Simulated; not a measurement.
## Cl started on a N site in zincblende GaN, 64 atoms, charge −1

The calculation used DFT, PBEsol, PAW, plane waves.

Command:

```sh
dft run in.yaml --threads 8 --pin off --max-ram 118750MiB --runs-dir r --events-out ev --progress --plain --backend cuda --devices 0, --max-vram 170GiB
```

The input less its lattice and atoms (starting moments on atoms near the defect: 1 μB in all):

```yaml
crystal:
  symmetry: { detect: false }
kpoints:
  mp_grid: { grid: [1, 1, 1], shift: [0.25, 0.25, 0.25] }
hamiltonian:
  xc: pbesol
total_charge: -1
magnetization:
  spin_polarized: true
scf:
  occupations: { method: fermi_dirac, width: 0.01 }
relax:
  f_tol: 0.03
  max_steps: 80
  escape_saddle: false
  adjacent_minimum: "off"
output:
  forces: true
  eigenvalues: true
  populations: true
  charged_corrections: { epsilon: 9.7 }
```

Start:

```xyz
64
Lattice="8.9962 0.0000 0.0000 0.0000 8.9962 0.0000 0.0000 0.0000 8.9962" Properties=species:S:1:pos:R:3 pbc="T T T"
Ga    0.0311    0.0285    8.9890
Ga    0.0035    0.0187    4.5019
Ga    8.9856    4.5280    0.0278
Ga    0.0028    4.5222    4.5313
Ga    4.4982    8.9894    8.9880
Ga    4.4851    0.0073    4.5446
Ga    4.4989    4.4781    8.9860
Ga    4.4921    4.4897    4.5012
Ga    2.2246    2.2712    8.9931
Ga    2.2615    2.2460    4.4864
Ga    2.2424    6.7478    8.9854
Ga    2.2250    6.7513    4.5110
Ga    6.7221    2.2302    0.0200
Ga    6.7413    2.2730    4.5228
Ga    6.7271    6.7742    8.9936
Ga    6.7329    6.7357    4.4642
Ga    2.2494    0.0297    2.2617
Ga    2.2258    0.0194    6.7737
Ga    2.2422    4.5020    2.2749
Ga    2.2570    4.4958    6.7648
Ga    6.7309    8.9825    2.2572
Ga    6.7277    0.0120    6.7519
Ga    6.7306    4.5010    2.2431
Ga    6.7109    4.5028    6.7420
Ga    0.0398    2.2372    2.2537
Ga    8.9692    2.2314    6.7669
Ga    0.0456    6.7431    2.2540
Ga    0.0012    6.7959    6.7215
Ga    4.5138    2.2313    2.2530
Ga    4.4932    2.2412    6.7744
Ga    4.5152    6.7603    2.2621
Ga    4.4875    6.7437    6.7487
N     1.1299    1.1204    1.1154
N     1.1391    1.1482    5.6325
N     1.0987    5.6033    1.1138
N     1.1275    5.6288    5.6204
N     5.6079    1.1316    1.1336
N     5.6416    1.1010    5.6235
N     5.6424    5.5864    1.1406
N     3.4031    3.3735    1.1055
N     3.3507    3.3635    5.5912
N     3.3999    7.8734    1.1590
N     3.4172    7.8425    5.5809
N     7.8794    3.3535    1.1323
N     7.9116    3.3912    5.6128
N     7.8721    7.8483    1.1463
N     7.9121    7.8810    5.6061
N     3.4137    1.0827    3.4192
N     3.3811    1.1186    7.8952
N     3.3804    5.6248    3.3823
N     3.3665    5.6201    7.8720
N     7.8713    1.1481    3.3552
N     7.8484    1.1244    7.8793
N     7.8864    5.6254    3.3624
N     7.8864    5.6422    7.8854
N     1.1138    3.3782    3.4011
N     1.1204    3.3741    7.8778
N     1.1070    7.8596    3.3885
N     1.1479    7.8754    7.8435
N     5.5933    3.4026    3.3682
N     5.5994    3.3507    7.8562
N     5.6396    7.8476    3.3734
N     5.5894    7.9106    7.8790
Cl    5.6102    5.6479    5.6441
```

Steps:

```csv
step,energy less the first (eV),largest force component (eV/Å)
start,0.000,5.638
1,-4.652,2.296
2,-6.409,1.144
3,-6.645,0.820
4,-6.822,0.153
5,-6.833,0.031
6,-6.834,0.017
```

A structure on the way, about -6.41 eV from the start:

```
Ga N Cl
1.0
     8.99624    0.00000    0.00000
     0.00000    8.99624    0.00000
     0.00000    0.00000    8.99624
Ga N Cl
32 31 1
Cartesian
  8.9960 0.0032 0.0116
  0.0270 0.0284 4.4852
  0.0371 4.4897 0.0353
  0.0446 4.4916 4.4883
  4.4853 0.0431 0.0462
  4.4979 0.0170 4.5066
  4.5034 4.5104 0.0224
  4.3204 4.2974 4.2500
  2.2453 2.2563 0.0082
  2.2143 2.2242 4.4939
  2.1994 6.7602 0.0402
  2.2168 6.7589 4.5011
  6.7624 2.2176 0.0400
  6.7532 2.2405 4.5032
  6.7517 6.7445 0.0208
  6.9302 6.9148 4.2390
  2.2477 0.0045 2.2545
  2.2072 0.0309 6.7645
  2.2113 4.4902 2.2212
  2.2063 4.4980 6.7641
  6.7640 0.0392 2.2237
  6.7478 0.0130 6.7460
  6.7535 4.5048 2.2361
  6.9359 4.3070 6.9755
  0.0013 2.2516 2.2547
  0.0401 2.2211 6.7631
  0.0503 6.7609 2.2176
  0.0181 6.7482 6.7518
  4.4904 2.2130 2.2150
  4.5032 2.2363 6.7514
  4.5046 6.7459 2.2427
  4.3069 6.9581 7.0185
  1.1242 1.1255 1.1287
  1.1215 1.1213 5.6233
  1.1219 5.6194 1.1255
  1.1237 5.6258 5.6241
  5.6282 1.1272 1.1286
  5.6276 1.1242 5.6249
  5.6295 5.6246 1.1327
  3.3730 3.3766 1.1263
  3.3493 3.3694 5.6276
  3.3678 7.8710 1.1333
  3.3523 7.8890 5.6320
  7.8778 3.3719 1.1272
  7.9142 3.3611 5.6188
  7.8771 7.8730 1.1296
  7.8826 7.8685 5.6104
  3.3721 1.1223 3.3805
  3.3672 1.1295 7.8764
  3.3308 5.6408 3.3461
  3.3149 5.6104 7.9197
  7.8759 1.1318 3.3759
  7.8764 1.1205 7.8729
  7.9406 5.5994 3.3265
  7.9122 5.6343 7.9077
  1.1311 3.3618 3.3650
  1.1229 3.3639 7.8860
  1.1256 7.8819 3.3697
  1.1133 7.8803 7.8795
  5.6495 3.3280 3.3238
  5.6048 3.3360 7.9174
  5.6074 7.9197 3.3362
  5.6424 7.9308 7.9341
  5.5748 5.6476 5.6669
```

End:

```xyz
64
Lattice="8.9962 0.0000 0.0000 0.0000 8.9962 0.0000 0.0000 0.0000 8.9962" Properties=species:S:1:pos:R:3 pbc="T T T"
Ga    0.0002    0.0017    0.0038
Ga    0.0206    0.0223    4.4814
Ga    0.0214    4.4796    0.0256
Ga    0.0116    4.4956    4.4989
Ga    4.4781    0.0232    0.0257
Ga    4.4941    0.0132    4.4991
Ga    4.4949    4.4965    0.0162
Ga    4.2378    4.2394    4.2423
Ga    2.2523    2.2537    0.0024
Ga    2.2241    2.2256    4.4835
Ga    2.2247    6.7652    0.0291
Ga    2.2425    6.7561    4.4971
Ga    6.7639    2.2263    0.0290
Ga    6.7545    2.2444    4.4970
Ga    6.7552    6.7569    0.0140
Ga    7.0158    7.0173    4.2337
Ga    2.2530    8.9957    2.2564
Ga    2.2247    0.0265    6.7681
Ga    2.2241    4.4810    2.2281
Ga    2.2418    4.4945    6.7585
Ga    6.7647    0.0258    2.2296
Ga    6.7553    0.0114    6.7600
Ga    6.7546    4.4939    2.2467
Ga    7.0105    4.2361    7.0153
Ga    8.9941    2.2546    2.2566
Ga    0.0249    2.2262    6.7684
Ga    0.0242    6.7663    2.2295
Ga    0.0099    6.7569    6.7600
Ga    4.4793    2.2255    2.2280
Ga    4.4930    2.2436    6.7584
Ga    4.4924    6.7561    2.2467
Ga    4.2350    7.0115    7.0148
N     1.1253    1.1269    1.1299
N     1.1212    1.1228    5.6235
N     1.1211    5.6215    1.1259
N     1.1255    5.6261    5.6284
N     5.6201    1.1227    1.1258
N     5.6246    1.1271    5.6284
N     5.6245    5.6261    1.1303
N     3.3732    3.3747    1.1224
N     3.3396    3.3414    5.6458
N     3.3701    7.8727    1.1334
N     3.3436    7.9074    5.6082
N     7.8712    3.3716    1.1336
N     7.9062    3.3449    5.6081
N     7.8757    7.8775    1.1237
N     7.9006    7.9022    5.6497
N     3.3733    1.1202    3.3773
N     3.3701    1.1316    7.8754
N     3.3395    5.6426    3.3443
N     3.3432    5.6045    7.9102
N     7.8711    1.1327    3.3741
N     7.8755    1.1224    7.8800
N     7.9068    5.6032    3.3475
N     7.9005    5.6450    7.9048
N     1.1190    3.3748    3.3773
N     1.1303    3.3715    7.8755
N     1.1311    7.8728    3.3740
N     1.1213    7.8771    7.8800
N     5.6406    3.3411    3.3440
N     5.6029    3.3450    7.9104
N     5.6016    7.9083    3.3477
N     5.6431    7.9022    7.9048
Cl    5.6207    5.6213    5.6205
```

The calculation finished and met its thresholds.

Time: 7.2 s of wall time on one NVIDIA GB200 with 8 processor threads, on a host shared with other runs; peak host memory 1.9 GiB.

Task: How much energy did the relaxation gain, and which atom moved most?

Result: 6.83 eV in 6 steps, from a start with small random displacements; atom 24 (Ga) moved 0.49 Å, the median atom 0.04 Å (drift of the whole cell removed).

The moment started at 1 μB and ended at 1.0 μB; no other spin state is shown. The one k point has no symmetry partners, which can distort the end along one axis.
